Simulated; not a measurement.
Method: DFT PBE, scalar-relativistic, plane waves, PAW. All cells share a 420 eV cutoff and Γ-centred k meshes spaced at most about 0.3 Å⁻¹ (about 0.25 or finer for metals, 2π included). No spin polarisation.

Temperature and zero-point effects are left out.

Two relaxed structures of Zn2GeO3:

A.

```xyz
6
Lattice="2.8069 1.6206 2.5429 -2.8069 1.6206 2.5429 0.0000 -3.2411 2.5429" Properties=species:S:1:pos:R:3 pbc="T T T"
Zn    0.0000    0.0000    4.9595
Zn    0.0000    0.0000    2.6691
Ge    0.0000    0.0000    0.0000
O     1.4035    0.8103    1.2714
O    -1.4035    0.8103    1.2714
O     0.0000   -1.6206    1.2714
```

B.

```xyz
6
Lattice="2.8353 0.0000 0.0000 0.0000 2.8353 0.0000 0.0000 0.0000 9.2787" Properties=species:S:1:pos:R:3 pbc="T T T"
Zn    1.4176    1.4176    6.4919
Zn    1.4176    1.4176    2.7869
Ge    0.0000    0.0000    0.0000
O     0.0000    0.0000    7.2546
O     0.0000    0.0000    2.0241
O     1.4176    1.4176    4.6394
```

Question: Which would you expect to be lower, and how large is the difference?

Answer: A is lower, by 22 meV/atom. A has space group R-3m (No. 166), 11.6 Å³/atom and no gap on its mesh; B has space group P4/mmm (No. 123), 12.4 Å³/atom and no gap. Counting O atoms around Ge and Zn (those within 1.25 times the shortest such distance or 1.15 times the sum of covalent radii; a plus sign parts nearer from farther groups), A has Zn 3, Ge 6 and B has Zn 1+4, Ge 2. The denser one is the lower, and pressure would at first widen the difference. Both come from invented guesses. The lowest form computed isn't among them: it has space group P-4m2 (No. 115), 13.5 Å³/atom and lies 114 meV/atom below the best shown.

The k mesh leaves some 4 meV/atom of noise in the energy of each metallic cell. The zero gap of P4/mmm may come from the functional, which often closes small gaps. Cells relaxed within their symmetry can be saddle points. Some candidate types were left out of the draw beforehand, so a known form may be missing.
